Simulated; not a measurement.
Method: DFT PBE, scalar-relativistic, plane waves, PAW. Several structures of BiSbS4 were relaxed, and the powder pattern of one of them was computed from 10° to 70° in 2θ (λ = 1.5406 Å; lines under 1 % are left out).

Cu Kα1 powder pattern (kinematic, no thermal factors).
| 2θ (°) | relative intensity |
| --- | --- |
| 12.99 | 2 |
| 13.17 | 100 |
| 18.19 | 2 |
| 18.88 | 3 |
| 23.29 | 2 |
| 26.15 | 11 |
| 26.52 | 6 |
| 26.76 | 21 |
| 26.85 | 2 |
| 28.93 | 6 |
| 29.19 | 1 |
| 29.71 | 45 |
| 29.82 | 22 |
| 30.07 | 1 |
| 30.15 | 10 |
| 35.30 | 3 |
| 35.58 | 1 |
| 36.86 | 9 |
| 37.67 | 23 |
| 38.18 | 2 |
| 38.29 | 11 |
| 38.38 | 15 |
| 40.24 | 4 |
| 41.48 | 1 |
| 46.51 | 13 |
| 47.62 | 7 |
| 47.75 | 6 |
| 48.11 | 8 |
| 48.55 | 4 |
| 48.98 | 7 |
| 49.42 | 12 |
| 49.49 | 2 |
| 49.63 | 7 |
| 53.52 | 3 |
| 53.79 | 2 |
| 54.61 | 4 |
| 55.11 | 3 |
| 55.13 | 3 |
| 55.13 | 2 |
| 55.33 | 2 |
| 56.16 | 1 |
| 56.69 | 2 |
| 57.20 | 7 |
| 59.95 | 3 |
| 60.52 | 2 |
| 61.33 | 2 |
| 61.70 | 4 |
| 61.95 | 2 |
| 62.05 | 3 |
| 62.32 | 4 |
| 62.68 | 5 |
| 64.06 | 2 |
| 64.25 | 2 |
| 69.73 | 4 |
| 69.97 | 2 |

Question: Which structure gives it?
A.

```cif
data_structure
_symmetry_space_group_name_H-M 'I4_1/a:1'
_symmetry_Int_Tables_number 88
_cell_length_a 6.3868
_cell_length_b 6.3868
_cell_length_c 14.7208
_cell_angle_alpha 90.000
_cell_angle_beta 90.000
_cell_angle_gamma 90.000
_cell_volume 600.48
loop_
_atom_site_label
_atom_site_type_symbol
_atom_site_symmetry_multiplicity
_atom_site_Wyckoff_symbol
_atom_site_fract_x
_atom_site_fract_y
_atom_site_fract_z
_atom_site_occupancy
Sb1 Sb 4 a 0.00000 0.00000 0.00000 1
Bi1 Bi 4 b 0.50000 0.00000 0.25000 1
S1 S 16 f 0.68459 0.24031 0.41146 1
```

B.

```cif
data_structure
_symmetry_space_group_name_H-M 'P2/m'
_symmetry_Int_Tables_number 10
_cell_length_a 6.7218
_cell_length_b 3.8163
_cell_length_c 6.8156
_cell_angle_alpha 90.000
_cell_angle_beta 92.097
_cell_angle_gamma 90.000
_cell_volume 174.72
loop_
_atom_site_label
_atom_site_type_symbol
_atom_site_symmetry_multiplicity
_atom_site_Wyckoff_symbol
_atom_site_fract_x
_atom_site_fract_y
_atom_site_fract_z
_atom_site_occupancy
Sb1 Sb 1 f 0.00000 0.50000 0.50000 1
Bi1 Bi 1 a 0.00000 0.00000 0.00000 1
S1 S 2 m 0.77699 0.00000 0.63611 1
S2 S 2 n 0.22733 0.50000 0.79983 1
```

C.

```cif
data_structure
_symmetry_space_group_name_H-M 'I-4'
_symmetry_Int_Tables_number 82
_cell_length_a 6.5281
_cell_length_b 6.5281
_cell_length_c 9.8088
_cell_angle_alpha 90.000
_cell_angle_beta 90.000
_cell_angle_gamma 90.000
_cell_volume 418.01
loop_
_atom_site_label
_atom_site_type_symbol
_atom_site_symmetry_multiplicity
_atom_site_Wyckoff_symbol
_atom_site_fract_x
_atom_site_fract_y
_atom_site_fract_z
_atom_site_occupancy
Sb1 Sb 2 a 0.00000 0.00000 0.00000 1
Bi1 Bi 2 d 0.50000 0.00000 0.25000 1
S1 S 8 g 0.73263 0.70135 0.37163 1
```

Answer: B. Its strongest line, at 2θ = 13.17°, has d = λ/(2 sin θ) = 6.717 Å and is the (1 0 0) reflection of the conventional P2/m cell with a = 6.722 Å, b = 3.816 Å, c = 6.816 Å, β = 92.1°. The others have their strongest lines at 23.1° (A); 16.3° (C).

The cells needn't be stable.
